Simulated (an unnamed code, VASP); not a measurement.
# One calculation of Ta, two programs

```
CELL_PARAMETERS angstrom
-1.66005 1.66005 1.66005
1.66005 -1.66005 1.66005
3.32010 3.32010 0.00000
ATOMIC_POSITIONS crystal
Ta 0.00000 0.00000 0.00000
Ta 0.50000 0.50000 0.50000
```

Alike in both runs: task single point; functional PBE; k mesh 13 × 13 × 8; occupations fermi-dirac, width 0.1 eV; no spin polarisation.

|  | VASP | unnamed code |
| --- | --- | --- |
| version | VASP 6.6.1 | unnamed code |
| potentials or method | VASP PAW PBE potentials, release 64 (Ta_pv) | PAW with the unnamed code's default frozen-core files, scalar-relativistic |
| plane-wave cutoff (eV) | 520 | 420 |
| valence electrons in the cell | 22 | 26 |

The unnamed code gave:

```
pressure (GPa) : 0.2
```

Task: What did VASP give for the same quantities?

Result: Pressure (GPa): 0.3.

The two sets of potentials don't hold the same shells in valence.

Caveats: the run breaks the cell's symmetry a little (VASP). The runs have no spin-orbit coupling, so splittings on Ta are missing.

Run times:

|  | VASP | unnamed code |
| --- | --- | --- |
| wall time | not given | 5.4 s |
| run on | 1 core | 1 thread |
| processor | Intel Xeon Platinum 8488C (Sapphire Rapids) | Arm Neoverse V2 |
| launch command | `mpirun -np 1 vasp_std > vasp.out` | `dft run input.yaml --threads 1 --pin off --max-ram 3584MiB --backend cpu --events-out ev --progress --plain --runs-dir out` |

Each run was timed once on a host shared with other jobs, which can slow it. A time includes anything else that the run computed. The unnamed code was a development build.
